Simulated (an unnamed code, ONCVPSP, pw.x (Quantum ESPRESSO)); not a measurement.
## Equation-of-state test of one ONCV potential (K)

- Element: K
- Generator: ONCVPSP 4.0.1.1 (patched build)
- Type: optimised norm-conserving Vanderbilt (ONCV)
- Functional: PBEsol
- Relativity: scalar-relativistic
- Frozen core: [Ne]
- Valence charge: 9
- Reference configuration: 3s2 3p6 4s0.5 4p0.5
- Partial waves: 3s+4s: rc 2.50 bohr, ncon 3, nbas 7, qcut 4.8 1/bohr, 3 projectors, debl 2.6 Ha; 3p+4p: rc 2.00 bohr, ncon 4, nbas 7, qcut 7.3 1/bohr, 2 projectors; d scattering state at 0.46 Ha: rc 2.10 bohr, ncon 4, nbas 7, qcut 5.2 1/bohr, 1 projector
- Local potential: polynomial inside 1.65 bohr (lpopt 4, dvloc0 -1 Ha)
- Core correction: Teter function, fcfact 3.5, rcfact 1.55

Atomic tests: cutoffs needed: 13 Ha and 16 Ha (the cutoffs (Ha) at which the residual kinetic energy of the hardest occupied pseudo-wave falls to 1 and 0.1 mHa per electron); ghost test: no bound ghost flagged; no localised positive-energy state flagged; largest excitation error: -0.1 meV (all-electron minus pseudo) for 3s2 3p6 4s0 4p0, out of 4 test configurations.

Crystal test: fcc K in pw.x 7.5, no spin, 9³ k-points, Fermi–Dirac smearing 0.01 Ry, cutoffs 50/200 Ry. The reference is all-electron LAPW (unnamed code) with the same functional, mesh and smearing; V0 and B0 come from Birch–Murnaghan fits to the pressures at five volumes. Errors are pseudo minus all-electron; Δ is the rms difference of the E(V) curves that follow from these fits, minima aligned, over ±6 % about the mean V0. Mesh and smearing are coarse, so the numbers serve the comparison and aren't converged zero-temperature values; the lattice is a test structure that the element need not adopt.

| V (Å³/atom) | P all-electron (GPa) | P pseudo (GPa) |
| --- | --- | --- |
| 68.087 | 0.19 | 0.20 |
| 69.878 | 0.08 | 0.09 |
| 71.670 | -0.01 | -0.00 |
| 73.462 | -0.09 | -0.09 |
| 75.254 | -0.17 | -0.16 |

All-electron: a0 = 6.588 Å (V0 = 71.47 Å³/atom), B0 = 3.6 GPa.

Pseudopotential: mean pressure error (GPa): +0.01; a0 (Å): 6.592; a0 error (%): +0.07; B0 error (%): -0.1; Δ (meV/atom): 0.1.

Task: At the middle volume, how do free energy and pressure move when the wave cutoff is lowered (ecutrho kept at four times it)?

Result:

```tsv
cutoff (Ry)	shift of F (meV/atom)	shift of P (GPa)
22	+433.5	-4.54
30	+31.7	-0.48
40	+0.8	-0.02
```

Input at the middle volume:

```
&control
  calculation='scf', prefix='x', pseudo_dir='./', outdir='./tmp', tstress=.true., disk_io='none'
/
&system
  ibrav=0, nat=1, ntyp=1, ecutwfc=50, ecutrho=200, nbnd=12,
  occupations='smearing', smearing='fd', degauss=0.01
/
&electrons
  conv_thr=1e-09, mixing_beta=0.4, electron_maxstep=70
/
ATOMIC_SPECIES
K 1.0 K.UPF
CELL_PARAMETERS angstrom
  0.00000000 3.29687491 3.29687491
  3.29687491 0.00000000 3.29687491
  3.29687491 3.29687491 0.00000000
ATOMIC_POSITIONS crystal
K 0.0000 0.0000 0.0000
K_POINTS automatic
9 9 9 0 0 0
```

```bash
pw.x < K.scf.in > K.scf.out
```

Lines of the output:

```
Message from routine setup:
     using ibrav=0 with symmetry is DISCOURAGED, use correct ibrav instead
     lattice parameter (alat)  =       8.8108  a.u.
     unit-cell volume          =     483.6531 (a.u.)^3
     number of electrons       =         9.00
     number of Kohn-Sham states=           12
     kinetic-energy cutoff     =      50.0000  Ry
     charge density cutoff     =     200.0000  Ry
     scf convergence threshold =      1.0E-09
     Exchange-correlation= PBESOL
     number of k points=    35  Fermi-Dirac smearing, width (Ry)=  0.0100
     iteration #  1     ecut=    50.00 Ry     beta= 0.40
     total energy              =     -60.50011310 Ry
     estimated scf accuracy    <       0.00860684 Ry
     iteration #  2     ecut=    50.00 Ry     beta= 0.40
     total energy              =     -60.50029019 Ry
     estimated scf accuracy    <       0.00110962 Ry
     iteration #  3     ecut=    50.00 Ry     beta= 0.40
     total energy              =     -60.50042967 Ry
     estimated scf accuracy    <       0.00010645 Ry
     iteration #  4     ecut=    50.00 Ry     beta= 0.40
     total energy              =     -60.50043566 Ry
     estimated scf accuracy    <       0.00000165 Ry
     iteration #  5     ecut=    50.00 Ry     beta= 0.40
     total energy              =     -60.50043569 Ry
     estimated scf accuracy    <       0.00000040 Ry
     iteration #  6     ecut=    50.00 Ry     beta= 0.40
     total energy              =     -60.50043570 Ry
     estimated scf accuracy    <       0.00000035 Ry
     iteration #  7     ecut=    50.00 Ry     beta= 0.40
     total energy              =     -60.50043573 Ry
     estimated scf accuracy    <       0.00000001 Ry
     iteration #  8     ecut=    50.00 Ry     beta= 0.40
     the Fermi energy is     1.8293 ev
!    total energy              =     -60.50043574 Ry
     estimated scf accuracy    <          2.7E-10 Ry
     smearing contrib. (-TS)   =      -0.00341923 Ry
     The total energy is F=E-TS. E is the sum of the following terms:
     one-electron contribution =     -37.57530191 Ry
     hartree contribution      =      19.52504014 Ry
     xc contribution           =     -12.64238356 Ry
     ewald contribution        =     -29.80437117 Ry
     convergence has been achieved in   8 iterations
          total   stress  (Ry/bohr**3)                   (kbar)     P=       -0.02
     Message from routine punch:
     Nothing written, as per user request (disk_io='none')
```

The run at the middle volume (35 k-points, 8 iterations) took about 30 s on one core of a shared host (Neoverse-N1, 64 threads, 124 GiB, load 57).
